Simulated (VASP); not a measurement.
Here is a VASP 6.6.1 calculation.

INCAR

```
PREC = Accurate
ENCUT = 520
EDIFF = 1E-7
ISMEAR = 1
SIGMA = 0.1
LREAL = F
LASPH = T
NELM = 120
ALGO = Normal
ISIF = 3
LWAVE = F
LCHARG = F
GGA = PS
IBRION = 2
NSW = 90
EDIFFG = -0.01
LATTICE_CONSTRAINTS = .FALSE. .FALSE. .TRUE.
KPAR = 2
```

The input KPOINTS:

```
regular mesh
0
Gamma
  16 16 4
```

POSCAR

```
Sc
1.0
    3.2731408400      0.0000000000      0.0000000000
   -1.6365704200      2.8346231400      0.0000000000
    0.0000000000      0.0000000000     20.3795557900
Sc
8
Direct
    0.0000000000      0.0000000000      0.0000000000
    0.3333330000      0.6666670000      0.1250000000
    0.0000000000      0.0000000000      0.2500000000
    0.3333330000      0.6666670000      0.3750000000
    0.6666670000      0.3333330000      0.5000000000
    0.3333330000      0.6666670000      0.6250000000
    0.6666670000      0.3333330000      0.7500000000
    0.3333330000      0.6666670000      0.8750000000
```

Potentials or basis: VASP PAW PBE potentials, release 64 (Sc_sv).

Command:

```sh
$ cat potpaw_PBE.64/Sc_sv/POTCAR > POTCAR
$ mpirun -np 2 vasp_std > vasp.out
```

(1) Estimate the relaxed cell.

(2) What does it give for the space group after relaxing (to 0.05 Å)?

Results:

(1) a = 3.273 Å, b = 3.273 Å, c = 20.438 Å, α = 90.00°, β = 90.00°, γ = 120.00°.

(2) P6_3/mmc (No. 194).

The PBEsol cell relaxation behind this (8 atoms in its input) took 19 min of wall time on 2 MPI ranks of Intel Xeon 6975P-C (Granite Rapids). The host was shared, so the time is rough.
